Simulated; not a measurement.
**Ca started on a Sn site in rutile SnO2, 72 atoms, charge −1**

All numbers come from an electronic-structure code (PAW, plane waves, no spin–orbit coupling) at the single k point (¼, ¼, ¼) without its symmetry partners. The atoms were relaxed with PBEsol in a fixed cell; other functionals are single points on those atoms unless said otherwise. The valence top and gap of the host come from its small cell on a dense mesh, with the band extrema sought between the mesh points, lined up by the mean potential, PBEsol gap 0.92 eV, r²SCAN gap 1.68 eV. The charge correction uses an assumed dielectric constant of 12.

Cell: a = 9.538 Å, b = 9.538 Å, c = 9.636 Å, α = 90.00°, β = 90.00°, γ = 90.00°.

Nearest atoms after relaxation, from the placed atom (for vacancies from the middle of the vacant sites): O at 2.19 Å, O at 2.19 Å, O at 2.23 Å, O at 2.23 Å, O at 2.23 Å, O at 2.23 Å, Sn at 3.21 Å, Sn at 3.21 Å.

Chemical potentials μ are those of reference phases of the elements at zero temperature by the same functional (the usual solids, diamond for C, grey Sn, and the molecules H2, N2, O2, F2, Cl2, Br2 and S8).

| functional | E(defect) − E(host) − Σ nμ + q·E_VBM (eV) | monopole (eV) | alignment (eV) | formation energy at E_F = VBM (eV) | moment (μB) | wall time, shared host |
| --- | --- | --- | --- | --- | --- | --- |
| PBEsol | 1.55 | 0.18 | 0.17 | 1.90 | 1.0 | 9.6 s on NVIDIA GB300 (relaxation) |
| r²SCAN | 2.05 | 0.18 | 0.17 | 2.40 | 1.0 | 9.8 s on NVIDIA GB300 |

r²SCAN one-electron levels near the gap (the ten most localised at most), from the host's valence top, not corrected for the charge's images:

```csv
level (eV),spin,filling,atoms sharing it,element of the atom with most weight
-0.25,down,1.00,10.2,O
-0.22,down,1.00,14.6,O
-0.14,down,1.00,11.0,O
-0.14,up,1.00,43.3,spread
0.04,down,0.00,20.0,O
```

The charge may sit partly in a band of the host, at the cell's one k point and not at the band edge; then the formation energy is too high and the charge correction doesn't apply as it stands.

PBEsol tends to spread a hole over several anions where a hybrid would trap it on one, and single points on PBEsol atoms lack that distortion.

All elements are taken at their own reference at once; growth conditions shift these energies, within the limits that competing phases set.

One k point and a cell of this size can leave errors of several tenths of an eV in such numbers.
